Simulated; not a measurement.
## Mo2N at a changed volume: Quadrupolar parameters

The cell is an entry of the Crystallography Open Database (COD), relaxed with PBE at fixed cell and then changed (volume scaled by 1.04, ions relaxed).

Space group I4_1/amd:1 (No. 141); a = 4.2553, c = 8.1053 Å.

```csv
site,Wyckoff,site symmetry,x,y,z
Mo,8e,2mm.,0.0000,0.0000,0.2595
N,4a,-4m2,0.0000,0.0000,0.0000
```

One atom of each set is listed; the run and its k-mesh use a cell of 6 atoms with edges of 5.05, 5.05, 5.05 Å.

Method: Kohn–Sham DFT, PBE, plane waves and PAW, scalar-relativistic, 420 eV cutoff, Γ-centred 16×16×16 k-points, Fermi–Dirac smearing 0.05 eV.

V_zz is the principal component of the electric field gradient with the largest magnitude, η = (V_xx − V_yy)/V_zz and C_Q = eQV_zz/h.

97Mo: I = 5/2, Q = 255.0 mb; ¹⁴N: I = 1, Q = 20.44 mb. Quadrupole moments are those of Pyykkö's year-2017 table.

```csv
site,atoms,first shell,V_zz (10²¹ V/m²),η,C_Q (MHz)
Mo,4,3 N at 2.10–2.13 Å,-4.63,0.02,-28.6
N,2,6 Mo at 2.10–2.13 Å,1.15,0.00,0.568
```

An axis of threefold or higher order runs through N, so V_zz lies along it and η is zero. At Mo V_zz stands upright on the plane through its three neighbours (within 1°).

With no gap above 0.1 eV, as in a metal, the gradients can converge slowly in k. Without spin–orbit coupling (the program notes it for Mo) the gradients can shift by some per cent, and by up to a factor of two, as the program warns.

The relaxation (3 steps) took 98 s of wall time (98 s of CPU time) and 1.2 GiB at its peak, on 1 thread of Intel Xeon 6975P-C (Granite Rapids) (x86_64; 16 cores open to the job, memory cap 3.0 GiB, no GPU), a shared host with a load of 0.9 a core.
